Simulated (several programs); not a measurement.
## What each method gives for SnS₂ (CdCl2 type)

SnS₂ built on the CdCl2 prototype, relaxed with r2SCAN+rVV10 in the unnamed code, was computed with several methods. Space group R-3m (No. 166), trigonal; conventional cell a = 3.661 Å, c = 18.053 Å, 23.29 Å³ an atom. Sn is surrounded by 6 S at 2.57 Å; S is surrounded by 3 Sn at 2.57 Å. The calculation is spin-unpolarised, and the structure need not be a phase that has been made.

```xyz
3
Lattice="1.8307 1.0570 6.0176 -1.8307 1.0570 6.0176 0.0000 -2.1139 6.0176" Properties=species:S:1:pos:R:3 pbc="T T T"
Sn    0.0000    0.0000    0.0000
S     0.0000    0.0000    4.5554
S     0.0000    0.0000   13.4974
```

Gaps and times are for a single point on this cell; volume and bulk modulus come from each method's own relaxation or energy curve at fixed shape, which is too stiff where a cell has free coordinates or axes. Times are rough, from shared hosts (Arm Neoverse N1; Arm Neoverse V1). A double dagger marks a value from a curve with shape and coordinates held. A star marks a curve whose lowest point is an end point. PM6 (MOPAC), PM7 (MOPAC), GFN1-xTB (tblite), GFN2-xTB (tblite) treat a cluster of cells at its zone centre, which samples few k points: where these miss a band edge, the gap comes out too large for that reason alone. Gaps from k meshes are read at a limited set of points (mesh, symmetry points, PBE's band edges), so each method's own least gap may be somewhat smaller. xTB and the PM methods were fitted mostly to molecules, and can miss a solid's gap by electronvolts. Minimal bases can be far off for gaps. Times of the plane-wave ladder aren't listed, since it ran on unlike processors and cards. Curves at held shape can't give the bulk modulus of a layered or molecular crystal, so none is listed. GLLB-SC's gap includes the derivative discontinuity. G0W0 is at finite bands, cutoff and mesh. d marks a direct gap, i an indirect one (no mark: not told apart), a dash a value that wasn't computed or didn't pass its checks.

```tsv
method	kind	gap (eV)	own volume (Å³/atom)	bulk modulus (GPa)	atoms computed	processor time
light PBE (260 eV and a coarse mesh)	light plane-wave	1.08 i	–	–	3	1.2 s
GFN1-xTB (tblite)	tight binding	1.61	21.07*‡	–	cluster	–
PBE	semilocal	1.10 i	–	–	3	–
PBE/single zeta (GPAW)	small basis	1.31 d	–	–	3	–
GFN2-xTB (tblite)	tight binding	0.97	23.68‡	–	cluster	–
PM7 (MOPAC)	semi-empirical	6.69	–	–	cluster	–
r2SCAN	semilocal	1.40 i	–	–	3	–
PBE/SZV (CP2K)	small basis	1.68 i	25.02‡	–	3	–
PM6 (MOPAC)	semi-empirical	6.10	–	–	cluster	–
PBE/DZVP (CP2K)	small basis	1.04 i	24.75‡	–	3	–
GLLB-SC (GPAW)	model potential	2.22	–	–	3	–
G0W0@r2SCAN (140 eV screening cutoff)	many-body	2.13	–	–	3	–
G0W0@PBE (210 eV screening cutoff)	many-body	1.95	–	–	3	–
```

Against r2SCAN (1.40 eV) and with closed or daggered gaps left aside, the nearest gap at the points sampled is that of PBE/single zeta (GPAW) (-0.09 eV) and the farthest that of PM7 (MOPAC) (+5.29 eV). r2SCAN is only a yardstick of convenience: semilocal gaps usually lie below measured ones, which GLLB-SC and hybrids aim to mend.

Spin-orbit coupling is left out, which matters wherever the heavy atoms make up the band edges.
